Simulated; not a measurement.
**Computed properties of LaYN2 (ordering on wurtzite)**

All numbers come from a plane-wave code. Simulation only: non-magnetic, and no claim that this is the phase found in nature.

LaYN2, ordered on the wurtzite lattice (Cm) with 8 atoms a cell, relaxed with r2SCAN. Space group Cm (No. 8), monoclinic; conventional cell a = 12.603 Å, b = 4.113 Å, c = 7.195 Å, β = 124.1°, 19.31 Å³ an atom. Around Y lie 5 N at 2.29–2.80 Å; around Y lie 5 N at 2.30–2.59 Å; around N lie 3 Y at 2.35–2.37 Å and 2 La at 2.52–2.76 Å; around N lie 2 Y at 2.29–2.42 Å and 2 La at 2.41 Å; around La lie 5 N at 2.41–2.76 Å; around La lie 4 N at 2.40–2.52 Å; around N lie 2 Y at 2.30–2.80 Å and 3 La at 2.40–2.54 Å; around N lie 3 Y at 2.36–2.59 Å and 2 La at 2.49–2.54 Å.

```
Y N La
1.0
     6.33435   -2.05632   -0.75669
     6.33435    2.05632   -0.75669
    -3.40738    0.00000    6.33690
Y N La
2 4 2
Cartesian
  11.6808 0.0000 0.7215
  0.3432 0.0000 5.5476
  9.6507 0.0000 -0.4590
  -1.7768 0.0000 4.3890
  1.4814 0.0000 3.5457
  5.9821 0.0000 0.5194
  3.7813 0.0000 4.6263
  8.2180 0.0000 1.6094
```

Gaps on the r2SCAN cell, each the least over its mesh and the special points:
```tsv
level	k mesh	gap (eV)	kind	edges	least direct gap (eV)	rough cost
PBE+SOC	6×6×4	1.36	indirect	L₂ → C₂–Y₂ (0.24)	1.57	4 core-minutes
r2SCAN	6×6×4	1.65	indirect	L₂ → C₂–Y₂ (0.24)	1.91	70 core-seconds
HSE06	4×4×4	2.28	indirect	L₂ → C₂–Y₂ (0.24)	2.47	14 core-minutes
PBE0	4×4×4	2.98	indirect	L₂ → C₂–Y₂ (0.24)	3.17	15 core-minutes
```
Wave cutoffs: 420 eV, 500 eV (r2SCAN).
Points off the special ones are mesh points or PBE's searched band edges, reused at the other levels. PBE's own run along the path (1.38 eV) came before the search for the edges and missed one, so it isn't listed.
Costs come from shared machines and give only the order. The runs had 4 threads of Arm Neoverse V2, on a shared host.

With HSE06 the valence top lies at L₂ and the conduction bottom at C₂–Y₂ (0.24 of the way from C₂), 2.28 eV higher; the smallest vertical gap, at C₂–Y₂ (0.24 of the way from C₂), is 2.47 eV.

Among these functionals the gap stays indirect.

Only the levels marked +SOC include spin-orbit coupling.

The meshes of the hybrids are coarse, so their gaps aren't converged to the digits shown.
